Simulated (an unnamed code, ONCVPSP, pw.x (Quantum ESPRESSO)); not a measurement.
# From atom to crystal: ONCV potential for H (Z = 1)

| Property | Result |
| --- | --- |
| Element | hydrogen |
| Generator | ONCVPSP 4.0.1 |
| Type | optimised norm-conserving Vanderbilt (ONCV) |
| Functional | PBE |
| Relativity | scalar-relativistic |
| Frozen core | none |
| Valence charge | 1 |
| Reference configuration | 1s1 |
| Partial waves | 1s: rc 1.25 bohr, ncon 4, nbas 8, qcut 5 1/bohr, 1 projector; p scattering state at 0.2 Ha: rc 1.05 bohr, ncon 4, nbas 7, qcut 8.8 1/bohr, 2 projectors, debl 0.9 Ha |
| Local potential | polynomial inside 0.95 bohr (lpopt 5, dvloc0 1 Ha) |
| Core correction | none |

Crystal test: diamond H in pw.x 7.5, no spin, 15³ k-points, Fermi–Dirac smearing 0.01 Ry, cutoffs 145/580 Ry. The reference is all-electron LAPW (unnamed code) with the same functional, mesh and smearing; V0 and B0 come from Birch–Murnaghan fits to the pressures at five volumes. Errors are pseudo minus all-electron; Δ is the rms difference of the E(V) curves that follow from these fits, minima aligned, over ±6 % about the mean V0. Mesh and smearing are coarse, so the numbers serve the comparison and aren't converged zero-temperature values; the lattice is a test structure that the element need not adopt.

| V (Å³/atom) | P all-electron (GPa) | P pseudo (GPa) |
| --- | --- | --- |
| 3.256 | 4.83 | 4.88 |
| 3.341 | 2.18 | 2.25 |
| 3.427 | -0.21 | -0.13 |
| 3.513 | -2.36 | -2.27 |
| 3.598 | -4.29 | -4.20 |

All-electron: a0 = 3.013 Å (V0 = 3.42 Å³/atom), B0 = 91.2 GPa.

Pseudopotential: mean pressure error (GPa): +0.07; a0 (Å): 3.014; a0 error (%): +0.03; B0 error (%): -0.7; Δ (meV/atom): 0.1.

At the middle volume, how do free energy and pressure move when the wave cutoff is lowered (ecutrho kept at four times it)?

```tsv
cutoff (Ry)	shift of F (meV/atom)	shift of P (GPa)
65	+3.2	-0.19
87	+2.7	-0.05
116	+0.6	-0.22
```

The 8 pw.x runs together took about 42 s on one core of a shared server CPU.
